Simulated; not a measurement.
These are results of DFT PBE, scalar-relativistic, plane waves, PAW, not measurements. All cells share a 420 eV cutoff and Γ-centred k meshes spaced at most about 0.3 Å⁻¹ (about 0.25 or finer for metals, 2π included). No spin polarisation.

Each guess is relaxed in cell and atoms at zero pressure, on a coarse mesh first where it starts far from rest and then on a converged one. The steps can't lower the symmetry of the start, but it can rise. Energies are static (0 K, no zero-point motion).

Two unrelaxed guesses for ScAl3:

A.

```yaml
crystal:
  lattice:
    - [-2.04047, 2.91546, 3.12646]
    - [2.04047, -2.91546, 3.12646]
    - [2.04047, 2.91546, -3.12646]
  atoms:
    - { symbol: Sc, position: [0.50000, 0.00000, 0.50000] }
    - { symbol: Al, position: [0.69765, 0.69765, 0.00000] }
    - { symbol: Al, position: [0.30235, 0.30235, 0.00000] }
    - { symbol: Al, position: [0.00000, 0.00000, 0.00000] }
```

B.

```yaml
crystal:
  lattice:
    - [4.15336, 0.00000, 0.00000]
    - [-2.07668, 3.59692, 0.00000]
    - [0.00000, 0.00000, 5.06211]
  atoms:
    - { symbol: Sc, position: [0.33333, 0.66667, 0.14708] }
    - { symbol: Al, position: [0.48206, 0.51794, 0.76290] }
    - { symbol: Al, position: [0.48206, 0.96412, 0.76290] }
    - { symbol: Al, position: [0.03588, 0.51794, 0.76290] }
```

Question: Which guess leads to the lower structure, and by how much?

Answer: A ends lower, by 40 meV/atom. A: Immm at 18.6 Å³/atom → Immm at 26.7 Å³/atom; B: P3m1 at 18.9 Å³/atom → P-6m2 at 30.3 Å³/atom. Counting all near atoms (those within 1.25 times the shortest distance at each site; a plus sign parts nearer from farther groups), the end of A has Sc 6, Al 4 and the end of B has Sc 6, Al 4+2. End of A. Conventional cell: a = 5.168 Å, b = 5.401 Å, c = 7.664 Å. Around Sc lie 2 Al at 2.70 Å and 4 Al at 2.90 Å; Al on a site of symmetry mm2 has 2 Al at 2.51–2.65 Å and 2 Sc at 2.90 Å; around Al on a site of symmetry mmm lie 2 Al at 2.51 Å and 2 Sc at 2.70 Å. End of B. Conventional cell: a = 5.245 Å, c = 5.090 Å. Sc is surrounded by 6 Al at 2.96 Å; Al is surrounded by 4 Al at 2.62–2.63 Å and 2 Sc at 2.96 Å.

Ends held by symmetry can be saddle points. Neither end is the lowest form computed: that has the Cu3Au (L1_2) type, space group Pm-3m (No. 221), is reached from a Materials Project cell and lies 1.06 eV/atom below the better end. Even the lowest of the cells shown lies +0.61 eV/atom against the elements. Some types were kept out of the candidates beforehand, so the set may lack a known form.
